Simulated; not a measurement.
Elements on the sites of an ideal fcc lattice, at a guessed lattice constant:

```yaml
crystal:
  lattice:
    - [-4.36557, 4.36557, -4.36557]
    - [4.36557, 4.36557, 4.36557]
    - [4.36557, -4.36557, -4.36557]
  atoms:
    - { symbol: Sc, position: [0.25000, 0.25000, 0.50000] }
    - { symbol: Sc, position: [0.50000, 0.75000, 0.75000] }
    - { symbol: Sc, position: [0.75000, 0.00000, 0.25000] }
    - { symbol: Sc, position: [0.25000, 0.50000, 0.25000] }
    - { symbol: Ti, position: [0.25000, 0.00000, 0.75000] }
    - { symbol: Ti, position: [0.75000, 0.50000, 0.75000] }
    - { symbol: Ti, position: [0.00000, 0.75000, 0.25000] }
    - { symbol: Ti, position: [0.25000, 0.75000, 0.00000] }
    - { symbol: Zr, position: [0.50000, 0.00000, 0.50000] }
    - { symbol: Zr, position: [0.00000, 0.50000, 0.50000] }
    - { symbol: Zr, position: [0.00000, 0.00000, 0.00000] }
    - { symbol: Zr, position: [0.50000, 0.50000, 0.00000] }
    - { symbol: Ag, position: [0.00000, 0.25000, 0.75000] }
    - { symbol: Ag, position: [0.50000, 0.25000, 0.25000] }
    - { symbol: Ag, position: [0.75000, 0.75000, 0.50000] }
    - { symbol: Ag, position: [0.75000, 0.25000, 0.00000] }
```

Cell and atoms were relaxed without symmetry on coarser meshes and computed once more. Theory: DFT PBE, scalar-relativistic, plane waves, PAW.

Settings: cutoff 420 eV, Γ-centred mesh 6×5×6 on the computed 16-atom cell, Gaussian smearing of 0.10 eV; no spin polarisation.

The relaxation ran on 2×2×2 (shifted) k points with a smearing of 0.1 eV, from sites shaken by 0.02 Å.

Q: What does the relaxation give?

A: A volume of 20.38 Å³/atom and no gap on the mesh. It lies 0.04 eV/atom above the elements' standard states (static lattices, no corrections for gases). The atoms leave their sites by 0.16 Å (root mean square) and 0.30 Å at most, and the cell stretches by up to 2.7 % at fixed volume.

```yaml
crystal:
  lattice:
    - [-4.20519, 4.33819, -4.35117]
    - [4.32199, 4.50127, 4.39745]
    - [4.15827, -4.38447, -4.35053]
  atoms:
    - { symbol: Sc, position: [0.25069, 0.26112, 0.50313] }
    - { symbol: Sc, position: [0.50105, 0.75940, 0.75140] }
    - { symbol: Sc, position: [0.74944, 0.99884, 0.26375] }
    - { symbol: Sc, position: [0.23067, 0.49348, 0.22197] }
    - { symbol: Ti, position: [0.25082, 0.00602, 0.74800] }
    - { symbol: Ti, position: [0.77975, 0.49311, 0.78092] }
    - { symbol: Ti, position: [0.01279, 0.76445, 0.25339] }
    - { symbol: Ti, position: [0.23537, 0.72821, 0.98436] }
    - { symbol: Zr, position: [0.47493, 0.00318, 0.48906] }
    - { symbol: Zr, position: [0.99398, 0.53444, 0.51583] }
    - { symbol: Zr, position: [0.00700, 0.96771, 0.99010] }
    - { symbol: Zr, position: [0.52201, 0.49782, 0.99228] }
    - { symbol: Ag, position: [0.99771, 0.23777, 0.74303] }
    - { symbol: Ag, position: [0.49874, 0.24897, 0.24749] }
    - { symbol: Ag, position: [0.73417, 0.74950, 0.49214] }
    - { symbol: Ag, position: [0.75544, 0.23863, 0.00806] }
```

The final mesh leaves forces up to 0.18 eV/Å and stresses up to 0.2 GPa: the relaxation ran on a coarser mesh, so the cell's shape, its bonds and its energy belong partly to that mesh.

Cost: 2 runs of about 4.5 core-minutes in all (earlier runs that led there not counted), on AMD EPYC 9R45 (Zen 5) (shared hosts).